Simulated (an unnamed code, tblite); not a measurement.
# GaBAs$_{2}$ with GFN1-xTB from a Python script

These are simulated results from tblite 0.8.0, not measurements. The cell was built from a prototype and was relaxed with r2SCAN in plane waves (unnamed code). It may be hypothetical. All runs are without spin polarisation.

The symmetry is P-4m2 (No. 115, tetragonal); a = 3.662 Å, c = 5.355 Å in the conventional setting, 17.95 Å³ an atom. Around B lie 4 As at 2.16 Å; around As lie 2 B at 2.16 Å and 2 Ga at 2.39 Å; around Ga lie 4 As at 2.39 Å.

tblite solves periodic systems at the zone centre alone, so the script builds a cluster of 3×3×2 conventional cells (72 atoms), which folds in a coarse mesh of k points.

The script, run.py:

```python
import json
from ase import Atoms
from ase.build import make_supercell
from ase.units import Bohr, GPa, Hartree
from tblite.interface import Calculator

atoms = Atoms(['B', 'As', 'Ga', 'As'],
              cell=[[3.6615741, 0.0, 0.0], [0.0, 3.6615741, 0.0], [0.0, 0.0, 5.35475027]],
              scaled_positions=[[0.0, 0.0, 0.0], [0.0, 0.5, 0.213971107], [0.5, 0.5, 0.5], [0.5, 0.0, 0.786028893]],
              pbc=True)
cluster = make_supercell(atoms, [[3, 0, 0], [0, 3, 0], [0, 0, 2]])
calc = Calculator('GFN1-xTB', cluster.numbers, cluster.positions / Bohr, lattice=cluster.cell[:] / Bohr, periodic=cluster.pbc)
calc.set('temperature', 0.02 / Hartree)
calc.set('max-iter', 150)
res = calc.singlepoint()
levels = res.get('orbital-energies') * Hartree
nv = round(res.get('orbital-occupations').sum() / 2)
cells = len(cluster) // len(atoms)
out = {'energy_per_cell': res.get('energy') * Hartree / cells, 'homo': levels[nv - 1], 'lumo': levels[nv],
       'stress': (-res.get('virial') * Hartree / cluster.get_volume() / GPa).tolist(), 'charges': res.get('charges')[:len(atoms)].tolist(), 'electrons': 2 * nv / cells}
json.dump(out, open('results.json', 'w'))
for key, value in out.items():
    print(key, value)
```

Command: `python run.py`.

Output:

```
------------------------------------------------------------
  cycle        total energy    energy error   density error
------------------------------------------------------------
      1     -134.1287962468  -1.3412674E+02   5.4165024E-01
      2     -121.6918185940   1.2436978E+01   5.3686026E-01
      3     -125.7646070865  -4.0727885E+00   4.6717201E-01
      4     -135.4229270157  -9.6583199E+00   9.2272860E-02
      5     -136.1047883927  -6.8186138E-01   1.3674630E-02
      6     -136.0947000195   1.0088373E-02   1.4873721E-02
      7     -136.0801694188   1.4530601E-02   1.4375767E-02
      8     -136.1053361742  -2.5166755E-02   1.3300488E-03
      9     -136.1054316538  -9.5479602E-05   7.5129191E-04
     10     -136.1054510781  -1.9424234E-05   3.9917223E-04
     11     -136.1054718483  -2.0770282E-05   1.6115965E-04
     12     -136.1054691663   2.6820298E-06   1.5335648E-04
     13     -136.1054725614  -3.3951391E-06   1.5010487E-05
     14     -136.1054725290   3.2401402E-08   2.2843136E-05
     15     -136.1054725902  -6.1137513E-08   2.8546817E-06
------------------------------------------------------------

energy_per_cell -205.75658637112682
homo -6.406119223585608
lumo -6.406118393579368
stress [[3.5847115151490883, 1.1287423300202048e-06, 1.4855381088625103e-06], [1.1287423299329213e-06, 3.584720034238388, 1.979845654248031e-06], [1.4855381089327001e-06, 1.9798456545603507e-06, 1.306687978290561]]
charges [-0.122379221053456, 0.039723348139524245, 0.042908901016662504, 0.03971663165904485]
electrons 16.0
```

The cycle table is in hartree for the whole cluster, and the lines after it are in eV (the energy for one cell). The printed stress is in GPa and positive in compression, and the pressure is its mean diagonal.

GFN1-xTB gives no gap at the points read. On the same cell, plane-wave PBE (unnamed code, 8×8×6 k points and the special points) gives a gap of 0.51 eV and r2SCAN a gap of 0.78 eV; on shared hosts these took about 11 and 27 core-seconds on the 4-atom cell. Semilocal gaps usually lie below measured ones. This method closes a gap that PBE finds, a failure in kind.

The same script was run on cells scaled at fixed shape and fractional coordinates:

| volume (Å³/atom) | energy (meV/atom) | pressure (GPa, positive in compression) | gap (eV) |
| --- | --- | --- | --- |
| 15.79 | 142.3 | 20.82 | 0.00 |
| 16.87 | 41.4 | 9.96 | 0.00 |
| 17.95 | 0.0 | 2.83 | 0.00 |
| 19.02 | -1.7 | -2.02 | 0.00 |
| 20.10 | 24.3 | -5.54 | 0.00 |

A Birch-Murnaghan fit puts the minimum at 18.52 Å³/atom, 3.2 % above the given cell, with a bulk modulus of 82.8 GPa at fixed shape.

xTB was fitted mostly to molecules, and a small cluster samples few k points, so gaps, pressures and kinks along a curve can be far from a solid's.

Spin-orbit coupling is left out.
